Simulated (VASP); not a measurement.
# From an unnamed-code input to VASP: AlGaP$_{2}$ (strained ordered alloy on zincblende lattice)

Unnamed-code input

```yaml
crystal:
  lattice:
    - [3.8678918866, 0.0, 0.0]
    - [0.0, 3.8678918866, 0.0]
    - [0.0, 0.0, 5.2321459887]
  atoms:
    - { symbol: Al, position: [0.0, 0.0, 0.0] }
    - { symbol: P, position: [0.0, 0.5, 0.2494504583] }
    - { symbol: Ga, position: [0.5, 0.5, 0.5] }
    - { symbol: P, position: [0.5, 0.0, 0.7505495417] }
kpoints:
  mp_grid: { grid: [6, 6, 6] }
  band_path:
    path:
      - [0.0, 0.0, 0.0]
      - [0.0, 0.5, 0.0]
      - [0.5, 0.5, 0.0]
      - [0.0, 0.0, 0.5]
      - [0.0, 0.5, 0.5]
      - [0.5, 0.5, 0.5]
      - [0.45, 0.45, 0.0]
      - [0.0, 0.0, 0.05]
    npoints: 1
hamiltonian:
  xc: pbe
scf:
  occupations: { method: fermi_dirac, width: 0.02 }
  n_extra_bands: 5
output:
  forces: true
  stress: true
  eigenvalues: true
```

**Question.** Translate this input to VASP.

**Answer.** 

INCAR

```
NELM = 120
EDIFF = 1E-7
GGA = PE
ENCUT = 520
ISMEAR = -1
IBRION = -1
LREAL = .FALSE.
PREC = Accurate
LWAVE = .FALSE.
NSW = 0
SIGMA = 0.02
NBANDS = 21
ISIF = 2
LASPH = .TRUE.
LCHARG = .FALSE.
```

KPOINTS

```
KPOINTS created by Atomic Simulation Environment
0
Gamma
6 6 6
0 0 0
```

KPOINTS_OPT

```
special points
8
Reciprocal
0.0000000000 0.0000000000 0.0000000000 1
0.0000000000 0.5000000000 0.0000000000 1
0.5000000000 0.5000000000 0.0000000000 1
0.0000000000 0.0000000000 0.5000000000 1
0.0000000000 0.5000000000 0.5000000000 1
0.5000000000 0.5000000000 0.5000000000 1
0.4500000000 0.4500000000 0.0000000000 1
0.0000000000 0.0000000000 0.0500000000 1
```

POSCAR

```
Al P  Ga
 1.0000000000000000
     3.8678918865999998    0.0000000000000000    0.0000000000000000
     0.0000000000000000    3.8678918865999998    0.0000000000000000
     0.0000000000000000    0.0000000000000000    5.2321459887000001
 Al  P   Ga
   1   2   1
Cartesian
 -0.0000000000000000  0.0000000000000000  0.0000000000000000
  0.0000000000000000  1.9339459432999999  1.3051612148774023
  1.9339459432999999  0.0000000000000000  3.9269847738225980
  1.9339459432999999  1.9339459432999999  2.6160729943500001
```

VASP ran with the recommended PBE PAW datasets (26 valence electrons in the cell). Other inputs would serve too.

|  | unnamed code | VASP |
| --- | --- | --- |
| gap between bands v and c | 1.33 eV | 1.33 eV |
| least direct gap | 1.39 eV | 1.38 eV |
| pressure | 5.9 GPa | 5.8 GPa |
| largest force | 0.07 eV/Å | 0.08 eV/Å |

The two codes use different PAW datasets and cutoffs. VASP's cell holds 26 valence electrons and the unnamed code's 26. The unnamed code's stress includes a Pulay correction; VASP's doesn't.

Run time: the PBE single point behind this (4 atoms in its input) took 99 s of wall time on one MPI rank of Intel Xeon Platinum 8488C. Launch command: `mpirun -np 1 vasp_std`. The host was shared, so the time is rough.
